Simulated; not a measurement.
# InGa3N4: the band gap up the ladder of functionals

The task here is to estimate one member of a computed series from the others.

Code: an electronic-structure code. PAW datasets, plane waves. (Calculated; spin-unpolarised; the phase may be known or hypothetical.)

### The system as given

The cell was relaxed beforehand with r2SCAN.

The symmetry is R3m (No. 160, trigonal); a = 3.263 Å, c = 32.238 Å in the conventional setting, 12.39 Å³ an atom. Ga has 4 N at 1.92–1.99 Å; Ga has 4 N at 1.94–1.99 Å; Ga has 4 N at 1.94–1.98 Å; In has 4 N at 2.08–2.17 Å; N has 4 Ga at 1.94–1.99 Å.

As a file:

```
CELL_PARAMETERS angstrom
1.63167 0.94205 10.74596
-1.63167 0.94205 10.74596
0.00000 -1.88409 10.74596
ATOMIC_POSITIONS crystal
Ga 0.99668 0.99668 0.99668
Ga 0.25030 0.25030 0.25030
Ga 0.50384 0.50384 0.50384
In 0.75047 0.75047 0.75047
N 0.31057 0.31057 0.31057
N 0.56415 0.56415 0.56415
N 0.81782 0.81782 0.81782
N 0.05616 0.05616 0.05616
```

Set-up of the first run:

input.yaml reads:

```yaml
crystal:
  lattice:
    - [1.6316718802, 0.9420461993, 10.7459637884]
    - [-1.6316718802, 0.9420461993, 10.7459637884]
    - [0.0, -1.8840923986, 10.7459637884]
  atoms:
    - { symbol: Ga, position: [0.9966840778, -0.0033159222, -0.0033159222] }
    - { symbol: Ga, position: [0.2503029764, 0.2503029764, 0.2503029764] }
    - { symbol: Ga, position: [0.5038372653, 0.5038372653, 0.5038372653] }
    - { symbol: In, position: [0.7504677569, 0.7504677569, 0.7504677569] }
    - { symbol: "N", position: [0.3105737452, 0.3105737452, 0.3105737452] }
    - { symbol: "N", position: [0.5641521034, 0.5641521034, 0.5641521034] }
    - { symbol: "N", position: [0.8178180728, 0.8178180728, 0.8178180728] }
    - { symbol: "N", position: [0.0561640021, 0.0561640021, 0.0561640021] }
kpoints:
  mp_grid: { grid: [10, 10, 10] }
  band_path:
    path:
      - [[0.0, 0.0, 0.0], [-0.5, -0.5, -0.5], [-0.5, -0.1717901154474, -0.8282098845526]]
      - [[-0.1717901154474, 0.1717901154474, -0.5], [-1.213265842061e-15, -1.248605338521e-15, -0.5], [0.0, 0.0, 0.0], [-1.265227477197e-15, 0.3358950577237, -0.3358950577237]]
      - [[-0.3358950577237, -1.182948101837e-15, -0.6641049422763], [-0.5, -6.329896146931e-16, -0.5], [0.0, 0.0, 0.0]]
    npoints: 10
hamiltonian:
  xc: pbe
scf:
  occupations: { method: fermi_dirac, width: 0.02 }
  n_extra_bands: 6
output:
  forces: true
  stress: true
  eigenvalues: true
  write_density: true
  write_potential: true
  elf: true
  volumetric_format: npy
```

Launch:

```bash
dft run input.yaml --threads 4 --pin off --max-ram 6451MiB --backend cpu --events-out ev --progress --plain --runs-dir out
```

Among the steps run: PBE band path; r2SCAN at the same geometry; Single point with HSE06; Single point with PBE+SOC; PBE0 at the same geometry.

One of the session's tables, all rows but one given; the rest of the session is left out.

```
  level  gap (eV)
    PBE      0.61
 r2SCAN         ?
  HSE06      1.71
PBE+SOC      0.60
   PBE0      2.38
```

**Question.** Estimate the row for r2SCAN.

**Answer.** gap (eV): 0.94. In the column «gap (eV)» it lies between PBE (0.61) and HSE06 (1.71).

Meshes: PBE 10×10×10, r2SCAN 10×10×10, HSE06 6×6×6, PBE+SOC 10×10×10, PBE0 6×6×6

PBE reaches 36 % of the HSE06 value, and r2SCAN 55 %. PBE0 lies 0.67 eV above HSE06, which differs from it by screening the long-range exchange.

Limits of these values: Warnings in the runs' records: stress exchange threshold loose, stress scf threshold loose.

Cost: 5 timed runs behind this (inputs of 8 atoms) took 21 s to 6 min of wall time each (median 1.9 min), on 4 threads of Arm Neoverse V1. Among them: PBE band structure, 21 s; r2SCAN single point, 35 s; PBE0 single point, 5.7 min; HSE06 single point, 6 min. This isn't a like-for-like benchmark. The hosts were shared, so the times are rough. The program was a development build.
